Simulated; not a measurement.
## How well defined is a computed U? ThN by linear response

```xyz
2
Lattice="0.0000 2.5750 2.5750 2.5750 0.0000 2.5750 2.5750 2.5750 0.0000" Properties=species:S:1:pos:R:3 pbc="T T T"
Th    2.5750    2.5750    2.5750
N     0.0000    0.0000    0.0000
```

Plane waves and PAW, scalar-relativistic (no spin–orbit coupling), 8×8×8 k-mesh, space group Fm-3m; spin: none. U acts on the Th 5f shell and is computed by perturbation theory on the q mesh given, once or until it repeats.

(1) What U results, and how much does the protocol matter?

Results:

(1) 
```
functional             mode  start  q mesh                          projectors  cutoff (eV)       U (eV)  occupation in the last response cycle                    gap with U
       PBE         one shot  U = 0   2×2×2  all electron orthogonalised atomic          420  Th 5f: 1.97                                   0.65  zero (metallic on this mesh)
       PBE  self-consistent  U = 0   2×2×2  all electron orthogonalised atomic          420  Th 5f: 1.83                                   0.55  zero (metallic on this mesh)
       PBE         one shot  U = 0   1×1×1  all electron orthogonalised atomic          420  Th 5f: 1.56                                   0.65  zero (metallic on this mesh)
    PBEsol         one shot  U = 0   2×2×2  all electron orthogonalised atomic          420  Th 5f: 1.97                                   0.65  zero (metallic on this mesh)
       PBE         one shot  U = 0   2×2×2               orthogonalised atomic          420  Th 5f: 1.84                                   0.71  zero (metallic on this mesh)
```

U is the difference of the inverse responses of the shell's occupation to a shift of its level, χ0⁻¹ − χ⁻¹. For the run that gives 1.84 eV: 1/(-0.2705) − 1/(-0.1802) = -3.70 + 5.55 = 1.85 eV (rounding, and the run's inverting the responses of all sites together, shift the last digit). χ0 is the response at fixed potentials; the self-consistent χ is smaller in size, because the electrons' repulsion opposes the change. With all else alike, changing the q mesh from 2×2×2 to 1×1×1 moves U by -0.41 eV; changing the projectors from all electron orthogonalised atomic to orthogonalised atomic moves U by -0.13 eV; changing the functional from PBE to PBEsol leaves U the same to 0.01 eV; changing the mode from one shot to self-consistent moves U by -0.14 eV.

Caveats: U still moves with the q mesh, and no finer one shows it settled; filled bands differ between k-points; the cell was built from a structure type's sites at the measured volume.

The computed U stays between 1.56 and 1.97 eV, and the supercell sampling matters more than the functional, the projectors or self-consistency. With a single q point, every Th site is shifted in phase, so the response isn't that of an isolated perturbation, which probably explains the low value there.

A modest U is reasonable for Th, whose nominally empty 5f shell is spatially extended and screened by conduction electrons. The fractional 5f occupation probably reflects covalent mixing with N 2p and some 6d–5f hybridisation rather than a localised f electron. Self-consistency lowers it from 0.65 to 0.55, as expected when U pushes weakly filled f orbitals upwards. Changing the projectors instead raises the occupation while lowering U, so U belongs to its projector definition and doesn't simply follow the f count.

Metallicity agrees with the known behaviour of ThN, but it can't discriminate between these U values: an odd number of electrons per primitive cell forces a partly filled band without spin polarisation. Nothing here shows that adding U improves the description of ThN.

Cost: 5 timed runs behind this (inputs of 2 atoms) took 2.3 to 13 s of wall time each (median 4.3 s), on 4 threads of Intel Xeon Platinum 8488C (Sapphire Rapids). Launch command: `dft run input.yaml --threads 4 --pin off --max-ram 6144MiB --backend cpu --events-out ev --progress --plain --runs-dir out`. The hosts were shared, and the program was a development build.
